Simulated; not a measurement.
# Zr/AlN/Mg: conductance against the thickness of the layer

Aim: the conductance of Zr/AlN/Mg junctions as the barrier thickens. The lower electrode is Zr hcp(0001), the upper one Mg hcp(0001); the barrier is AlN zinc blende(111) (whole bilayers). In the first transport cell, after relaxation, the nearest pair of electrode and barrier is Zr–N at 2.12 Å, along the normal, at the lower face and Mg–Al at 3.18 Å, at a slant, at the upper one. All share a net of side 3.23 Å, which strains the lower electrode by +0.0 %, the upper one by +1.2 % and the barrier by +3.8 %, against typed lattice constants near PBE's. The first steps treat the bulk electrodes alone.

Calculated with an electronic-structure code; PBE DFT, plane waves, PAW files, in the first sound run; inputs show where later runs differ.

## (1) The structure

It takes space group P6_3/mmc (No. 194, hexagonal). The conventional cell has a = 3.230 Å, b = 3.230 Å, c = 5.170 Å, α = 90.00°, β = 90.00°, γ = 120.00°. Nearest to Zr lie 12 Zr at 3.19 to 3.23 Å.

## (2) Layer spacing of the electrode, electrode Zr hcp(0001)

The electrode is held to the junction's net and relaxed along the normal; its spacing is used for the ideal lead layers.

The input, input.yaml:

```yaml
crystal:
  lattice:
    - [3.23, 0.0, 0.0]
    - [-1.615, 2.7972620542, 0.0]
    - [0.0, 0.0, 5.17]
  atoms:
    - { symbol: Zr, position: [0.0, 0.0, 0.0] }
    - { symbol: Zr, position: [0.3333333333, 0.6666666667, 0.5] }
kpoints:
  mp_grid: { grid: [12, 12, 6] }
scf:
  occupations: { method: fermi_dirac, width: 0.1 }
  max_iter: 150
hamiltonian:
  xc: pbe
relax:
  f_tol: 0.01
  max_steps: 40
  cell: { fix: [a, b, angles] }
```

Started as:

```sh
dft run input.yaml --threads 4 --pin off --max-ram 12288MiB --backend cpu --events-out ev --progress --plain --runs-dir out
```

Numbers of over 12 decimals in the logs are rounded to 6 here.

What it wrote:

```text
Engine: dft, aarch64-unknown-linux-gnu
Pseudopotentials: kind: paw
Pseudopotential: Zr, paw, valence charge 12, recommended cutoff 420 eV (normal), Zr.paw
Functional definition: PBE
  parameter kappa = 0.804
  parameter beta = 0.066725
  exchange = pbe_x(kappa = kappa, mu = beta*pi^2/3)
  correlation = pbe_c(beta = beta)
Crystal: 2 atoms, lattice volume = 46.712 Å³
Basis set: ecut = 420 eV, 941 PW (Γ), exchange–correlation on 48×48×72 points (8 copies of the dense FFT grid, shifted against one another)
Bands: 16, of which v1, the nominal top of the filled ones, is band 12 counted from 1 (11 counted from 0)
Symmetry: 24 space group operations
Space group: P63/mmc (ITA 194), of the structure as read, at distance tolerance 3.6e-5 Å
k-points: 76 of 864
Non-local potential: Zr, projectors of the file, l = 0: 3, l = 1: 2, l = 2: 2, l = 3: 2
PAW form: soft (Blöchl's): semilocal exchange-correlation on the pseudo side does not see the compensation charge
PAW one-centre angular grid: Zr, 590 points (default); XC on 64 Gauss nodes
Initial density: superposition of atomic densities (neutral atoms: chi_scale 0, normalization atom), corrected by the library's trained network
Initial wavefunctions: pseudopotential atomic-orbital guess
Functional: x = pbe(κ = 0.804, μ = 0.219515), c = pbe(β = 0.066725)
SCF iter   1: F=—  HF=-8367.705173 eV  |F-HF|=—  |Δ(HF+E_count)|=         —  Δρ=2.72e-3  dr2=1.26e-3  ethr=1.77e-3  ⟨swp⟩=4.8  Hψ=5141  notcnv=0
preconditioner: auto → Kerker (q_TF=auto, 2.442 Å⁻¹)  [metal: Δε(μ)=0.013 eV  Ē_g=3.134 eV  σ=0.100 eV  W_gap=0.03  n_scr=10 (ndim 8)  ℏωp=15.4 eV  f_vac=0.000  D(μ)=2.12/eV (n_scr^D=22)]
SCF iter   2: F=—  HF=-8367.704377 eV  |F-HF|=—  |Δ(HF+E_count)|=   7.96e-4  Δρ=1.65e-3  dr2=5.13e-4  ethr=5.26e-6  ⟨swp⟩=2.6  Hψ=2659  notcnv=0
SCF iter   3: F=—  HF=-8367.704715 eV  |F-HF|=—  |Δ(HF+E_count)|=   3.38e-4  Δρ=2.84e-4  dr2=2.47e-5  ethr=2.14e-6  ⟨swp⟩=3.0  Hψ=2198  notcnv=0
SCF iter   4: F=—  HF=-8367.704705 eV  |F-HF|=—  |Δ(HF+E_count)|=   9.32e-6  Δρ=1.06e-4  dr2=4.10e-6  ethr=1.03e-7  ⟨swp⟩=2.6  Hψ=2046  notcnv=0
iter 5 did not close the SCF: its close was put off for the readings that it lacked (scf_convergence_deferred on its scf_iter line)
SCF iter   5: F=-8367.704705 eV  HF=-8367.704705 eV  |F-HF|=2.36e-9  |Δ(HF+E_count)|=   3.46e-7  Δρ=1.45e-5  dr2=6.58e-8  ethr=1.71e-8  ⟨swp⟩=2.9  Hψ=2254  notcnv=0
SCF iter   6: F=-8367.704705 eV  HF=-8367.704705 eV  |F-HF|=9.97e-10  |Δ(HF+E_count)|=   8.26e-9  Δρ=3.18e-6  dr2=3.24e-9  ethr=2.74e-10  ⟨swp⟩=2.0  Hψ=3820  notcnv=0
SCF 1 converged in 6 iterations: F = -8367.704705 eV  dr2 = 3.24e-9
  greatest PAW one-centre occupation: 0.996 electrons in one spin orbital (limit 2), on the Zr atom at site 1 (counted from 0), in its partial waves of l = 0
relax step   1: F+E_penalty+E_count = -8367.70470510 eV  Δ(F+E_penalty+E_count) = +0.000e0 eV  max|allowed force component| = 8.095e-17 eV/Å  Δτ_max = 0.0000 Å  P = +0.216 GPa  Ω = 46.712 Å³  fix = [a, b, alpha, beta, gamma]  reactions: a +0.192, b +0.192 GPa  (6 SCF iters, dr2 threshold 1.00e-7 eV, accepted)
Crystal: 2 atoms, lattice volume = 46.829 Å³
Initial density: handed on by an earlier stage of this run
Initial wavefunctions: those handed on with the density
iter 1 solved again at ethr=9.84e-9 eV; its pass at ethr=3.10e-3 eV (dr2=2.36e-6 eV) is discarded
SCF iter   1: F=—  HF=-8367.704737 eV  |F-HF|=—  |Δ(HF+E_count)|=         —  Δρ=1.07e-4  dr2=4.07e-6  ethr=9.84e-9  ⟨swp⟩=3.0  Hψ=8136  notcnv=0
preconditioner: auto → Kerker (q_TF=auto, 2.441 Å⁻¹)  [metal: Δε(μ)=0.018 eV  Ē_g=3.129 eV  σ=0.100 eV  W_gap=0.04  n_scr=10 (ndim 8)  ℏωp=15.3 eV  f_vac=0.000  D(μ)=2.13/eV (n_scr^D=22)]
SCF iter   2: F=—  HF=-8367.704736 eV  |F-HF|=—  |Δ(HF+E_count)|=   1.29e-6  Δρ=6.29e-5  dr2=1.55e-6  ethr=9.84e-9  ⟨swp⟩=1.2  Hψ=1276  notcnv=0
SCF iter   3: F=-8367.704736 eV  HF=-8367.704736 eV  |F-HF|=3.21e-9  |Δ(HF+E_count)|=   2.59e-7  Δρ=6.69e-6  dr2=1.97e-8  ethr=7.33e-10  ⟨swp⟩=3.0  Hψ=4612  notcnv=0
SCF 2 converged in 3 iterations: F = -8367.704736 eV  dr2 = 1.97e-8
relax step   2: F+E_penalty+E_count = -8367.70473559 eV  Δ(F+E_penalty+E_count) = -3.049e-5 eV  max|allowed force component| = 3.238e-17 eV/Å  Δτ_max = 0.0000 Å  P = -0.029 GPa  Ω = 46.829 Å³  energy of the carried Pulay correction = -1.358e-5 eV  fix = [a, b, alpha, beta, gamma]  reactions: a +0.028, b +0.028 GPa  (3 SCF iters, dr2 threshold 1.76e-7 eV, accepted)
Crystal: 2 atoms, lattice volume = 46.788 Å³
iter 1 solved again at ethr=9.52e-10 eV; its pass at ethr=3.10e-3 eV (dr2=2.29e-7 eV) is discarded
SCF iter   1: F=—  HF=-8367.704760 eV  |F-HF|=—  |Δ(HF+E_count)|=         —  Δρ=3.75e-5  dr2=3.92e-7  ethr=9.52e-10  ⟨swp⟩=3.4  Hψ=8569  notcnv=0
preconditioner: auto → Kerker (q_TF=auto, 2.441 Å⁻¹)  [metal: Δε(μ)=0.016 eV  Ē_g=3.132 eV  σ=0.100 eV  W_gap=0.04  n_scr=10 (ndim 8)  ℏωp=15.4 eV  f_vac=0.000  D(μ)=2.13/eV (n_scr^D=22)]
SCF iter   2: F=—  HF=-8367.704759 eV  |F-HF|=—  |Δ(HF+E_count)|=   1.45e-6  Δρ=2.15e-5  dr2=1.43e-7  ethr=9.52e-10  ⟨swp⟩=1.7  Hψ=1549  notcnv=0
SCF iter   3: F=-8367.704759 eV  HF=-8367.704759 eV  |F-HF|=4.22e-10  |Δ(HF+E_count)|=   1.52e-8  Δρ=2.05e-6  dr2=1.72e-9  ethr=2.14e-10  ⟨swp⟩=3.0  Hψ=4197  notcnv=0
SCF 3 converged in 3 iterations: F = -8367.704759 eV  dr2 = 1.72e-9
relax step   3: F+E_penalty+E_count = -8367.70475883 eV  Δ(F+E_penalty+E_count) = -2.324e-5 eV  max|allowed force component| = 7.980e-17 eV/Å  Δτ_max = 0.0000 Å  P = +0.057 GPa  Ω = 46.788 Å³  energy of the carried Pulay correction = -8.820e-6 eV  fix = [a, b, alpha, beta, gamma]  reactions: a +0.085, b +0.085 GPa  (3 SCF iters, dr2 threshold 5.14e-8 eV, accepted)
Initial wavefunctions: pseudopotential atomic-orbital guess (no wavefunctions were taken with the density)
iter 1 solved again at ethr=5.80e-8 eV; its pass at ethr=3.10e-3 eV (dr2=1.39e-5 eV) is discarded
SCF iter   1: F=—  HF=-8367.704770 eV  |F-HF|=—  |Δ(HF+E_count)|=         —  Δρ=8.88e-6  dr2=2.60e-9  ethr=5.80e-8  ⟨swp⟩=3.4  Hψ=9047  notcnv=0
eigensolver tolerance schedule: the retry pair's looser diagonalisation over-reported the residual by 5356.14 of it (diagonalisation noise at 0.11 of the residual, at the tolerance the schedule requests for it); recorded, not acted on — ethr = c·dr2/N_el stays at c = 1.0e-1
SCF iter   2: F=—  HF=-8367.704769 eV  |F-HF|=—  |Δ(HF+E_count)|=   1.12e-6  Δρ=4.58e-6  dr2=9.88e-10  ethr=1.08e-11  ⟨swp⟩=2.3  Hψ=2254  notcnv=0
SCF iter   3: F=—  HF=-8367.704769 eV  |F-HF|=—  |Δ(HF+E_count)|=   2.35e-8  Δρ=4.03e-7  dr2=3.34e-11  ethr=4.12e-12  ⟨swp⟩=1.3  Hψ=1379  notcnv=0
SCF iter   4: F=-8367.704769 eV  HF=-8367.704769 eV  |F-HF|=2.00e-11  |Δ(HF+E_count)|=  8.91e-11  Δρ=1.46e-7  dr2=2.13e-12  ethr=1.00e-12  ⟨swp⟩=5.0  Hψ=4675  notcnv=0
SCF 4 converged in 4 iterations: F = -8367.704769 eV  dr2 = 2.13e-12
relax step   4: F+E_penalty+E_count = -8367.70476891 eV  Δ(F+E_penalty+E_count) = -1.008e-5 eV  max|allowed force component| = 6.361e-17 eV/Å  Δτ_max = 0.0000 Å  P = +0.057 GPa  Ω = 46.788 Å³  fix = [a, b, alpha, beta, gamma]  reactions: a +0.085, b +0.085 GPa  stress off target by 5.08e-4 GPa on what of the cell is left free  SCF on the basis re-selected at this cell (its energy is not comparable with the rows above)  (4 SCF iters)
basis re-selected at this cell: Δ(F+E_penalty+E_count) = -1.008e-5 eV, ΔP = +0.000 GPa vs the last step (what re-selecting the basis moved, of the pressure what is left beyond the Pulay correction that the steps carried, after the strain that the cell walked since its last selection, with what the two solves' SCF thresholds leave and, on support functions, any second-order correction that the steps lacked; it is no m [...]
SCF converged after 4 iterations
Free energy (F): -8367.704769 eV
Harris-Foulkes:  -8367.704769 eV  (|F-HF|=2.00e-11)
Internal energy: -8367.632790 eV  (E = F + TS)
E sigma→0 (E₀):  -8367.668780 eV
Entropy (-TS):   -0.071979 eV (-35.989 meV/atom)
Fermi energy:    13.899809 eV
--- Per-component energies (eV) ---
  E_band       = -195.551991
  E_kinetic    = 665.018677
  E_local      = -1258.265614  (includes V_loc(G=0)·N_el)
  E_nonlocal   = 161.048561
  E_hartree    = 389.471205
  E_xc         = -322.817606
  E_vxc        = -381.183575  (∫ρ·V_xc dr)
  E_paw        = -5908.236519  (= ΣΔE_a)
  E_vpaw       = -161.112504  (= ΣTr[D̂ρ^β])
  E_aug_tail   = 0.000049  (compensation charges beyond the density's cutoff)
  E_ewald      = -2093.851544
  E_smearing   = -0.071979  (= −TS)
  E_closure    = 0.000000  (closes the sum)
  Σ components = -8367.704769   (vs F -8367.704769, Δ=0.00e0)
--- Forces (eV/Å), atoms counted from 1 ---
  atom   1  Zr    -0.00000000     0.00000000     0.00000000
  atom   2  Zr     0.00000000    -0.00000000     0.00000000
  max |Σ_I F_I| component: 9.25e-18 eV/Å
--- Stress (GPa, compression-positive) ---
        0.085491      -0.000000       0.000000
        0.000000       0.085491       0.000000
        0.000000       0.000000      -0.000508
  P = ⅓ Tr σ = 0.0568 GPa (0.568 kbar)
--- Band table (eV; the first three rows and the last of 76) ---
  k-point 0: bands = [... 8 lower, 8.2876, 10.9080, 14.7998, 14.7998, 14.8852, 15.0317, 15.4728, 15.4728]
  k-point 1: bands = [... 8 lower, 8.5149, 10.8806, 14.6398, 14.7001, 14.7001, 14.7127, 15.3127, 15.3127]
  k-point 2: bands = [... 8 lower, 9.1408, 10.6404, 14.0344, 14.3027, 14.6187, 14.6187, 14.9864, 14.9864]
  k-point 75: bands = [... 8 lower, 12.5031, 12.5031, 12.6672, 12.6672, 13.8908, 13.8908, 15.9449, 15.9449]
--- Relaxed structure (3 steps of the walk, 3 accepted, 1 SCFs on fresh bases) ---
  F+E_penalty+E_count = -8367.70476891 eV   max|allowed force component| = 6.361e-17 eV/Å   (the final SCF, on the basis selected at the relaxed cell)
  cell:  # Å, volume = 46.7876 Å³
    - [3.230000, 0, 0.0]
    - [-1.615000, 2.797262, 0.0]
    - [0.0, 0.0, 5.178396]
  atoms:
    - { symbol: Zr, position: [9.251858539620032e-18, -5.0885221963063393e-17, 0.0] }
    - { symbol: Zr, position: [0.333333, 0.666667, 0.5] }
```

Elapsed: 3.8 s, on 4 threads of Arm Neoverse V1, shared host; peak memory 0.38 GiB.

The steps of the relaxation:

```csv
step,energy less that of the first step (eV),largest force component (eV/Å),pressure (GPa),volume (Å³)
1,0.0000,0.0000,0.22,46.71
2,0.0000,0.0000,-0.03,46.83
3,-0.0001,0.0000,0.06,46.79
4*,-0.0001,0.0000,0.06,46.79
```

Relaxation steps marked * repeat the geometry before them on a plane-wave basis chosen anew for their cell, so energy and pressure can jump there.

The run keeps the 24 symmetry operations that it works with, so distortions that break them were not tested.

```csv
"conventional cell, symmetrised",before,after,change
a (Å),3.230,3.230,-0.0 %
b (Å),3.230,3.230,-0.0 %
c (Å),5.170,5.178,+0.2 %
volume (Å³/atom),23.36,23.39,+0.2 %
```

Final coordinates:

```
Zr
1.0
     3.23000    0.00000    0.00000
    -1.61500    2.79726    0.00000
     0.00000    0.00000    5.17840
Zr
2
Direct
  0.00000 0.00000 0.00000
  0.33333 0.66667 0.50000
```

Numbers from this step:

```
free energy  : -8367.7048 eV
Fermi energy : 13.90 eV
pressure     : 0.05682 GPa
```

The cell grew by 0.2 % in volume.

## (3) The strained electrode, electrode Mg hcp(0001)

System of this step: Mg. It takes space group P6_3/mmc (No. 194, hexagonal). Conventional cell: a = 3.230 Å, b = 3.230 Å, c = 5.144 Å, α = 90.00°, β = 90.00°, γ = 120.00°. Nearest to Mg lie 12 Mg at 3.18 to 3.23 Å.

The electrode is held to the junction's net and relaxed along the normal; its spacing is used for the ideal lead layers.

input.yaml, the sections that differ from step 2:

```yaml
crystal:
  lattice:
    - [3.23, 0.0, 0.0]
    - [-1.615, 2.7972620542, 0.0]
    - [0.0, 0.0, 5.1444451411]
  atoms:
    - { symbol: Mg, position: [0.0, 0.0, 0.0] }
    - { symbol: Mg, position: [0.3333333333, 0.6666666667, 0.5] }
# kpoints, scf, hamiltonian, relax: as in step 2
```

What it wrote:

```text
[...]
Crystal: 2 atoms, lattice volume = 46.481 Å³
Basis set: ecut = 420 eV, 929 PW (Γ), exchange–correlation on 48×48×72 points (8 copies of the dense FFT grid, shifted against one another)
Bands: 14, of which v1, the nominal top of the filled ones, is band 10 counted from 1 (9 counted from 0)
Symmetry: 24 space group operations
[...]
k-points: 76 of 864
[...]
SCF iter   1: F=—  HF=-3847.621907 eV  |F-HF|=—  |Δ(HF+E_count)|=         —  Δρ=9.26e-4  dr2=4.73e-4  ethr=1.77e-3  ⟨swp⟩=5.0  Hψ=5348  notcnv=0
[...]
SCF iter   6: F=-3847.621518 eV  HF=-3847.621518 eV  |F-HF|=5.37e-9  |Δ(HF+E_count)|=   3.82e-9  Δρ=4.28e-6  dr2=3.09e-9  ethr=7.24e-11  ⟨swp⟩=1.9  Hψ=3334  notcnv=0
SCF 1 converged in 6 iterations: F = -3847.621518 eV  dr2 = 3.09e-9
[...]
relax step   1: F+E_penalty+E_count = -3847.62151828 eV  Δ(F+E_penalty+E_count) = +0.000e0 eV  max|allowed force component| = 7.633e-17 eV/Å  Δτ_max = 0.0000 Å  P = -0.405 GPa  Ω = 46.481 Å³  fix = [a, b, alpha, beta, gamma]  reactions: a -0.586, b -0.586 GPa  (6 SCF iters, dr2 threshold 1.00e-7 eV, accepted)
[...]
SCF iter   4: F=-3847.621518 eV  HF=-3847.621518 eV  |F-HF|=0.00e0  |Δ(HF+E_count)|=  8.19e-12  Δρ=3.62e-8  dr2=3.70e-13  ethr=1.00e-12  ⟨swp⟩=5.0  Hψ=3865  notcnv=0
SCF 2 converged in 4 iterations: F = -3847.621518 eV  dr2 = 3.70e-13
relax step   2: F+E_penalty+E_count = -3847.62151829 eV  Δ(F+E_penalty+E_count) = -1.940e-9 eV  max|allowed force component| = 7.633e-17 eV/Å  Δτ_max = 0.0000 Å  P = -0.405 GPa  Ω = 46.481 Å³  fix = [a, b, alpha, beta, gamma]  reactions: a -0.586, b -0.586 GPa  stress off target by 4.10e-2 GPa on what of the cell is left free  SCF on the basis re-selected at this cell (its energy is not comparable with the rows above)  (4 SCF iters)
[...]
SCF converged after 4 iterations
Free energy (F): -3847.621518 eV
[...]
Internal energy: -3847.595261 eV  (E = F + TS)
E sigma→0 (E₀):  -3847.608390 eV
Entropy (-TS):   -0.026257 eV (-13.129 meV/atom)
Fermi energy:    5.518559 eV
[...]
--- Stress (GPa, compression-positive) ---
       -0.586417       0.000000       0.000000
       -0.000000      -0.586417       0.000000
        0.000000       0.000000      -0.040976
  P = ⅓ Tr σ = -0.4046 GPa (-4.046 kbar)
--- Relaxed structure (1 steps of the walk, 1 accepted, 1 SCFs on fresh bases) ---
[...]
cell:  # Å, volume = 46.4809 Å³
    - [3.230000, 0.0, 0.0]
    - [-1.615000, 2.797262, 0.0]
    - [0.0, 0.0, 5.1444451411]
  atoms:
    - { symbol: Mg, position: [9.251858539620032e-18, -5.0885221963063393e-17, 0.0] }
    - { symbol: Mg, position: [0.333333, 0.666667, 0.500000] }
```

It took 1.2 s on 4 threads; peak memory 0.33 GiB.

Little changed from the start: no atom moved by 0.005 Å and no cell edge by 0.1 %.

Numbers from this step:

```yaml
free_energy: -3847.6215 eV
fermi_energy: 5.519 eV
pressure: -0.4046 GPa
```

[end of part 1 of 7]

[Logs are printed without paths, hosts, clocks, repeated set-up lines and the standing remarks that a program may print on its own settings, such as how far it seeks lower states.]

[Hosts, paths, dates, database ids (printed as entryN), source tags and the programs' standing remarks are cut or masked in the printed files.]
